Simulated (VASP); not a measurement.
# GaN in VASP: how settings move the PBE single point

The PBE single point of GaN (zincblende), under +1.0 % strain along z alone is repeated with altered inputs. Which of them can be trusted?

Program: VASP 6.6.1. PAW datasets, plane waves. The values are computed, spin-unpolarised, and not measurements.

## Step 1: Starting point

The cell comes from an earlier relaxation with r2SCAN in another program, then strained, with the atoms relaxed again.

Space group I-4m2 (No. 119), tetragonal; conventional cell a = 3.180 Å, c = 4.543 Å, 11.49 Å³ an atom. Ga has 4 N at 1.95 Å; N has 4 Ga at 1.95 Å.

Coordinates:

```
CELL_PARAMETERS angstrom
0.00000 2.24895 2.27144
2.24895 0.00000 2.27144
2.24895 2.24895 0.00000
ATOMIC_POSITIONS crystal
Ga 0.00000 0.00000 0.00000
N 0.25000 0.25000 0.25000
```

## Step 2: Baseline

The input, INCAR:

```
ENCUT = 520.000000
SIGMA = 0.020000
EDIFF = 1.00e-07
GGA = PE
PREC = Accurate
IBRION = -1
ISIF = 2
ISMEAR = -1
NBANDS = 16
NELM = 120
NSW = 0
LASPH = .TRUE.
LCHARG = .TRUE.
LELF = .TRUE.
LWAVE = .FALSE.
LREAL = .FALSE.
```

The input, KPOINTS:

```
KPOINTS created by Atomic Simulation Environment
0
Gamma
10 10 10
0 0 0
```

The input, POSCAR:

```
Ga N
 1.0000000000000000
     0.0000000000000000    2.2489525411000000    2.2714420665000001
     2.2489525411000000    0.0000000000000000    2.2714420665000001
     2.2489525411000000    2.2489525411000000    0.0000000000000000
 Ga  N
   1   1
Cartesian
  0.0000000000000000  0.0000000000000000  0.0000000000000000
  1.1244762705499998  1.1244762705499998  1.1357210332499998
```

A file KPOINTS_OPT adds named points for the levels; it doesn't enter the self-consistent loop.

Potentials: the recommended PBE PAW datasets, 18 valence electrons.

Run with:

```console
> mpirun -np 1 vasp_std
```

The closing lines of the self-consistent loop in OSZICAR:

```text
DAV:  12    -0.121452774174E+02   -0.52535E-05   -0.30176E-05  3832   0.518E-02    0.102E-02
DAV:  13    -0.121452771807E+02    0.23668E-06   -0.72241E-07  4016   0.140E-02    0.299E-03
DAV:  14    -0.121452771026E+02    0.78097E-07   -0.50830E-08  3048   0.284E-03
   1 F= -.12145277E+02 E0= -.12145277E+02  d E =-.241411E-10
```

Wall time 20 s (1 MPI rank of Intel Xeon Platinum 8488C, shared host); peak memory 0.19 GiB.

Values of the reference: energy (σ→0) -12.1453 eV, pressure 4.32 GPa, gap on the mesh 1.68 eV.

## Step 3: Variant 1

Edit INCAR of step 2 so:

```diff
@@ -12,5 +12,6 @@
 LASPH = .TRUE.
-LCHARG = .TRUE.
-LELF = .TRUE.
+LCHARG = .FALSE.
 LWAVE = .FALSE.
 LREAL = .FALSE.
+ISYM = 3
+NELECT = 17.5
```

KPOINTS is that of step 2.

POSCAR is that of step 2.

Run with:

```console
> mpirun -np 1 vasp_std
```

Printed to the terminal (iteration lines stand in OSZICAR):

```text
POSCAR found type information on POSCAR GaN
 POSCAR found :  2 types and       2 ions
 LDA part: xc-table for (Slater+PW92), standard interpolation
 POSCAR, INCAR and KPOINTS ok, starting setup
 FFT: planning ... GRIDC
 FFT: planning ... GRID_SOFT
 FFT: planning ... GRID
 WAVECAR not read
 entering main loop
|                     _     ____    _    _    _____     _                     |
|                    | |   | |_) | | |  | | | |  __    | |                    |
|                    |_|   |  _ <  | |  | | | | |_ |   |_|                    |
|                     _    | |_) | | |__| | | |__| |    _                     |
|                                                                             |
|                                                                             |
|     internal error in CHECK_FULL_KPOINTS: KPOINTS_FULL not properly         |
|     initialised                                                             |
|                                                                             |
|     If you are not a developer, you should not encounter this problem.      |
|     Please submit a bug report.                                             |
|                                                                             |
 -----------------------------------------------------------------------------

1
```

OSZICAR:

```text
N       E                     dE             d eps       ncg     rms          rms(c)
DAV:   1     0.738159974093E+02    0.73816E+02   -0.84432E+03  3656   0.184E+03
DAV:   2    -0.998705579657E+01   -0.83803E+02   -0.78380E+02  3768   0.314E+02
DAV:   3    -0.152174572439E+02   -0.52304E+01   -0.51618E+01  3792   0.665E+01
DAV:   4    -0.152745737008E+02   -0.57116E-01   -0.57104E-01  4184   0.746E+00
DAV:   5    -0.152753290668E+02   -0.75537E-03   -0.75536E-03  3904   0.769E-01
```

Wall time 6.6 s (1 MPI rank of Intel Xeon Platinum 8488C, shared host); peak memory 0.15 GiB.

Changed: ISYM = 3, NELECT = 17.5. VASP stops with an error.

## Step 4: Variant 2

The input, INCAR:

```
ENCUT = 520.000000
SIGMA = 0.020000
EDIFF = 1.00e-07
GGA = PE
IBRION = -1
ISIF = 2
ISMEAR = -1
NBANDS = 16
NSW = 0
LASPH = .TRUE.
LCHARG = .FALSE.
LWAVE = .FALSE.
LREAL = .FALSE.
PREC = Single
NELM = 66
```

KPOINTS is that of step 2.

POSCAR is that of step 2.

Run with:

```console
> mpirun -np 1 vasp_std
```

Standard output, without the iteration lines:

```text
POSCAR found type information on POSCAR GaN
 POSCAR found :  2 types and       2 ions
 LDA part: xc-table for (Slater+PW92), standard interpolation
 POSCAR, INCAR and KPOINTS ok, starting setup
 FFT: planning ... GRIDC
 FFT: planning ... GRID_SOFT
 FFT: planning ... GRID
 WAVECAR not read
 entering main loop
```

OSZICAR:

```text
N       E                     dE             d eps       ncg     rms          rms(c)
DAV:   1     0.809087264244E+02    0.80909E+02   -0.94255E+03  3656   0.201E+03
DAV:   2    -0.853557857954E+01   -0.89444E+02   -0.83445E+02  3768   0.324E+02
DAV:   3    -0.140775404586E+02   -0.55420E+01   -0.55211E+01  3792   0.693E+01
DAV:   4    -0.141380400681E+02   -0.60500E-01   -0.60494E-01  4184   0.774E+00
DAV:   5    -0.141388175688E+02   -0.77750E-03   -0.77749E-03  3904   0.789E-01    0.770E+00
DAV:   6    -0.121441819030E+02    0.19946E+01   -0.49129E+00  4944   0.396E+01    0.268E+00
DAV:   7    -0.121526043318E+02   -0.84224E-02   -0.31821E-01  3568   0.660E+00    0.177E+00
DAV:   8    -0.121490945466E+02    0.35098E-02   -0.58749E-02  3760   0.326E+00    0.802E-01
DAV:   9    -0.121448039989E+02    0.42905E-02   -0.14343E-02  4960   0.271E+00    0.205E-01
DAV:  10    -0.121451765667E+02   -0.37257E-03   -0.14981E-03  3760   0.527E-01    0.102E-01
DAV:  11    -0.121450767541E+02    0.99813E-04   -0.28327E-04  4880   0.258E-01    0.786E-03
DAV:  12    -0.121450820490E+02   -0.52949E-05   -0.30494E-05  3808   0.521E-02    0.102E-02
DAV:  13    -0.121450818137E+02    0.23526E-06   -0.72691E-07  4032   0.140E-02    0.299E-03
DAV:  14    -0.121450817361E+02    0.77584E-07   -0.51103E-08  3016   0.285E-03
   1 F= -.12145082E+02 E0= -.12145082E+02  d E =-.239019E-10
```

OUTCAR, selected sections:

```text
k-points           NKPTS =    102   k-points in BZ     NKDIM =    102   number of bands    NBANDS=     16

   NELECT =      18.0000    total number of electrons

   dimension x,y,z NGX =    24 NGY =   24 NGZ =   24
   dimension x,y,z NGXF=    24 NGYF=   24 NGZF=   24

  energy-cutoff  :      520.00
  volume of cell :       22.98
      direct lattice vectors                 reciprocal lattice vectors
     0.000000000  2.248952541  2.271442067    -0.222325723  0.222325723  0.220124478
     2.248952541  0.000000000  2.271442067     0.222325723 -0.222325723  0.220124478
     2.248952541  2.248952541  0.000000000     0.222325723  0.222325723 -0.220124478

 k-points in reciprocal lattice and weights: KPOINTS created by Atomic Simulation Env
   0.00000000  0.00000000  0.00000000       0.001
   0.10000000 -0.00000000  0.00000000       0.008
   0.20000000 -0.00000000  0.00000000       0.008
   0.30000000  0.00000000  0.00000000       0.008
   0.40000000 -0.00000000  0.00000000       0.008
   0.50000000  0.00000000  0.00000000       0.004
   0.10000000  0.10000000  0.00000000       0.002
   0.20000000  0.10000000  0.00000000       0.008
[... 94 more k-points ...]

 E-fermi :   5.6160

 k-point     1 :       0.0000    0.0000    0.0000
  band No.  band energies     occupation
      1     -10.6608      2.00000
      2      -8.2065      2.00000
      3      -8.1958      2.00000
      4      -8.1958      2.00000
      5      -7.8838      2.00000
      6      -7.8836      2.00000
      7       5.2079      2.00000
      8       5.2547      2.00000
      9       5.2547      2.00000
     10       6.9385      0.00000
     11      15.5085      0.00000
     12      15.5087      0.00000
     13      15.5363      0.00000
     14      22.7918      0.00000
     15      23.8494      0.00000
     16      24.1766      0.00000

 k-point     2 :       0.1000   -0.0000    0.0000
  band No.  band energies     occupation
      1     -10.5517      2.00000
      2      -8.1902      2.00000
      3      -8.1824      2.00000
      4      -8.1594      2.00000
      5      -7.8851      2.00000
      6      -7.8848      2.00000
      7       4.1387      2.00000
      8       5.1154      2.00000
      9       5.1510      2.00000
     10       7.7991      0.00000
     11      15.0188      0.00000
     12      15.6778      0.00000
     13      15.6852      0.00000
     14      22.5829      0.00000
     15      22.8513      0.00000
     16      22.8752      0.00000

 k-point     3 :       0.2000   -0.0000    0.0000
  band No.  band energies     occupation
      1     -10.2775      2.00000
      2      -8.1584      2.00000
      3      -8.1512      2.00000
      4      -7.9965      2.00000
      5      -7.8846      2.00000
      6      -7.8826      2.00000
      7       2.3354      2.00000
      8       4.8488      2.00000
      9       4.8959      2.00000
     10       8.8773      0.00000
     11      14.2419      0.00000
     12      15.9253      0.00000
     13      15.9644      0.00000
     14      21.6176      0.00000
     15      21.9807      0.00000
     16      22.0685      0.00000

[... the tables of k-points 4 to 102 left out ...]

  Total        0.6870939      0.6870939      0.5114225      0.0000000      0.0000000     -0.0000000
  in kB       47.9109103     47.9109103     35.6613796      0.0000000      0.0000000     -0.0000000
  external PRESSURE =      43.8277334 kB  Pullay stress =       0.0000000 kB

 POSITION                                       TOTAL-FORCE (eV/Angst)
 -----------------------------------------------------------------------------------
      0.00000      0.00000      0.00000        -0.000000     -0.000000     -0.000000
      1.12448      1.12448      1.13572         0.000000      0.000000      0.000000
 -----------------------------------------------------------------------------------
    total drift:                                0.000035      0.000035      0.000018

  FREE ENERGIE OF THE ION-ELECTRON SYSTEM (eV)
  ---------------------------------------------------
  free  energy   TOTEN  =       -12.1450817361 eV

  energy  without entropy=      -12.1450817361  energy(sigma->0) =      -12.14508174
```

Run time: 18 s. Hardware: 1 MPI rank of Intel Xeon Platinum 8488C, shared host; peak memory 0.14 GiB.

Changed: PREC = Single, NELM = 66. VASP runs to the end. Against the reference the energy moves by +0.1 meV/atom.

## Step 5: Variant 3

Edit INCAR of step 2 so:

```diff
@@ -12,5 +12,6 @@
 LASPH = .TRUE.
-LCHARG = .TRUE.
-LELF = .TRUE.
+LCHARG = .FALSE.
 LWAVE = .FALSE.
 LREAL = .FALSE.
+IMIX = 1
+AMIX = 0.4
```

KPOINTS is that of step 2.

POSCAR is that of step 2.

Run with:

```console
> mpirun -np 1 vasp_std
```

Standard output, without the iteration lines:

```text
POSCAR found type information on POSCAR GaN
 POSCAR found :  2 types and       2 ions
 LDA part: xc-table for (Slater+PW92), standard interpolation
 POSCAR, INCAR and KPOINTS ok, starting setup
 FFT: planning ... GRIDC
 FFT: planning ... GRID_SOFT
 FFT: planning ... GRID
 WAVECAR not read
 entering main loop
```

OSZICAR:

```text
N       E                     dE             d eps       ncg     rms          rms(c)
DAV:   1     0.809073959692E+02    0.80907E+02   -0.94254E+03  3656   0.201E+03
DAV:   2    -0.853649600261E+01   -0.89444E+02   -0.83444E+02  3768   0.324E+02
DAV:   3    -0.140783553638E+02   -0.55419E+01   -0.55210E+01  3792   0.693E+01
DAV:   4    -0.141388507648E+02   -0.60495E-01   -0.60490E-01  4184   0.774E+00
DAV:   5    -0.141396281986E+02   -0.77743E-03   -0.77743E-03  3904   0.789E-01    0.770E+00
DAV:   6    -0.121449712973E+02    0.19947E+01   -0.49124E+00  4944   0.396E+01    0.268E+00
DAV:   7    -0.121526623923E+02   -0.76911E-02   -0.31812E-01  3568   0.664E+00    0.175E+00
DAV:   8    -0.121469214949E+02    0.57409E-02   -0.13770E-02  4184   0.126E+00    0.894E-01
DAV:   9    -0.121453480486E+02    0.15734E-02   -0.11712E-03  4312   0.452E-01    0.527E-01
DAV:  10    -0.121450529223E+02    0.29513E-03   -0.46629E-04  4160   0.252E-01    0.312E-01
DAV:  11    -0.121450815764E+02   -0.28654E-04   -0.18964E-04  3808   0.154E-01    0.187E-01
DAV:  12    -0.121451539078E+02   -0.72331E-04   -0.76374E-05  3848   0.944E-02    0.114E-01
DAV:  13    -0.121452082334E+02   -0.54326E-04   -0.32500E-05  3648   0.597E-02    0.697E-02
DAV:  14    -0.121452408784E+02   -0.32645E-04   -0.14283E-05  3792   0.374E-02    0.432E-02
DAV:  15    -0.121452587176E+02   -0.17839E-04   -0.63649E-06  3696   0.235E-02    0.271E-02
DAV:  16    -0.121452679646E+02   -0.92470E-05   -0.28081E-06  3760   0.150E-02    0.172E-02
DAV:  17    -0.121452726162E+02   -0.46516E-05   -0.12733E-06  3704   0.961E-03    0.110E-02
DAV:  18    -0.121452749147E+02   -0.22985E-05   -0.57570E-07  3728   0.619E-03    0.703E-03
DAV:  19    -0.121452760386E+02   -0.11239E-05   -0.26254E-07  3688   0.403E-03    0.454E-03
DAV:  20    -0.121452765855E+02   -0.54685E-06   -0.12007E-07  3632   0.264E-03    0.295E-03
DAV:  21    -0.121452768514E+02   -0.26590E-06   -0.54884E-08  2856   0.175E-03    0.192E-03
DAV:  22    -0.121452769811E+02   -0.12978E-06   -0.27289E-08  2680   0.127E-03    0.125E-03
DAV:  23    -0.121452770450E+02   -0.63832E-07   -0.12610E-08  1816   0.873E-04
   1 F= -.12145277E+02 E0= -.12145277E+02  d E =-.240639E-10
```

OUTCAR, selected sections:

```text
k-points           NKPTS =    102   k-points in BZ     NKDIM =    102   number of bands    NBANDS=     16

   NELECT =      18.0000    total number of electrons

   dimension x,y,z NGX =    24 NGY =   24 NGZ =   24
   dimension x,y,z NGXF=    48 NGYF=   48 NGZF=   48

  energy-cutoff  :      520.00
  volume of cell :       22.98
      direct lattice vectors                 reciprocal lattice vectors
     0.000000000  2.248952541  2.271442067    -0.222325723  0.222325723  0.220124478
     2.248952541  0.000000000  2.271442067     0.222325723 -0.222325723  0.220124478
     2.248952541  2.248952541  0.000000000     0.222325723  0.222325723 -0.220124478

 k-points in reciprocal lattice and weights: KPOINTS created by Atomic Simulation Env
   0.00000000  0.00000000  0.00000000       0.001
   0.10000000 -0.00000000  0.00000000       0.008
   0.20000000 -0.00000000  0.00000000       0.008
   0.30000000  0.00000000  0.00000000       0.008
   0.40000000 -0.00000000  0.00000000       0.008
   0.50000000  0.00000000  0.00000000       0.004
   0.10000000  0.10000000  0.00000000       0.002
   0.20000000  0.10000000  0.00000000       0.008
[... 94 more k-points ...]

 E-fermi :   5.6155

 k-point     1 :       0.0000    0.0000    0.0000
  band No.  band energies     occupation
      1     -10.6613      2.00000
      2      -8.2068      2.00000
      3      -8.1961      2.00000
      4      -8.1961      2.00000
      5      -7.8841      2.00000
      6      -7.8839      2.00000
      7       5.2075      2.00000
      8       5.2544      2.00000
      9       5.2544      2.00000
     10       6.9377      0.00000
     11      15.5081      0.00000
     12      15.5081      0.00000
     13      15.5358      0.00000
     14      22.7918      0.00000
     15      23.8486      0.00000
     16      24.1757      0.00000

 k-point     2 :       0.1000   -0.0000    0.0000
  band No.  band energies     occupation
      1     -10.5522      2.00000
      2      -8.1905      2.00000
      3      -8.1827      2.00000
      4      -8.1597      2.00000
      5      -7.8854      2.00000
      6      -7.8851      2.00000
      7       4.1383      2.00000
      8       5.1151      2.00000
      9       5.1507      2.00000
     10       7.7984      0.00000
     11      15.0185      0.00000
     12      15.6772      0.00000
     13      15.6847      0.00000
     14      22.5822      0.00000
     15      22.8506      0.00000
     16      22.8744      0.00000

 k-point     3 :       0.2000   -0.0000    0.0000
  band No.  band energies     occupation
      1     -10.2779      2.00000
      2      -8.1587      2.00000
      3      -8.1515      2.00000
      4      -7.9968      2.00000
      5      -7.8850      2.00000
      6      -7.8830      2.00000
      7       2.3350      2.00000
      8       4.8485      2.00000
      9       4.8956      2.00000
     10       8.8766      0.00000
     11      14.2415      0.00000
     12      15.9248      0.00000
     13      15.9637      0.00000
     14      21.6169      0.00000
     15      21.9799      0.00000
     16      22.0678      0.00000

[... the tables of k-points 4 to 102 left out ...]

  Total        0.6789773      0.6789773      0.5023506      0.0000000     -0.0000000     -0.0000000
  in kB       47.3449442     47.3449442     35.0288025      0.0000000     -0.0000000     -0.0000000
  external PRESSURE =      43.2395637 kB  Pullay stress =       0.0000000 kB

 POSITION                                       TOTAL-FORCE (eV/Angst)
 -----------------------------------------------------------------------------------
      0.00000      0.00000      0.00000        -0.000000     -0.000000     -0.000000
      1.12448      1.12448      1.13572         0.000000      0.000000      0.000000
 -----------------------------------------------------------------------------------
    total drift:                                0.000001      0.000001      0.000002

  FREE ENERGIE OF THE ION-ELECTRON SYSTEM (eV)
  ---------------------------------------------------
  free  energy   TOTEN  =       -12.1452770450 eV

  energy  without entropy=      -12.1452770450  energy(sigma->0) =      -12.14527704
```

Run time: 31 s. Hardware: 1 MPI rank of Intel Xeon Platinum 8488C, shared host; peak memory 0.16 GiB.

Changed: IMIX = 1, AMIX = 0.4. The run ends normally. Against the reference the energy moves by less than 0.1 meV/atom. These tags change the road and not the goal, and the results agree.

## Step 6: All runs together

| run | changed | ending | energy change (meV/atom) | pressure (GPa) | gap on the mesh (eV; negative: overlap) | electronic steps | time | usable |
| --- | --- | --- | --- | --- | --- | --- | --- | --- |
| ref. | – | converged | 0 | 4.3 | 1.68 | 14 | 20 s | yes |
| 1 | ISYM = 3, NELECT = 17.5 | crashed | – | – | – | 5 | 6.6 s | no |
| 2 | PREC = Single, NELM = 66 | converged | 0.1 | 4.4 | 1.68 | 14 | 18 s | yes |
| 3 | IMIX = 1, AMIX = 0.4 | converged | 0.0 | 4.3 | 1.68 | 23 | 31 s | yes |

Of 3 altered inputs, 1 gave no result, 2 gave usable results. Among the usable ones with comparable energies, «PREC = Single, NELM = 66» moves the energy most, by 0.1 meV/atom.
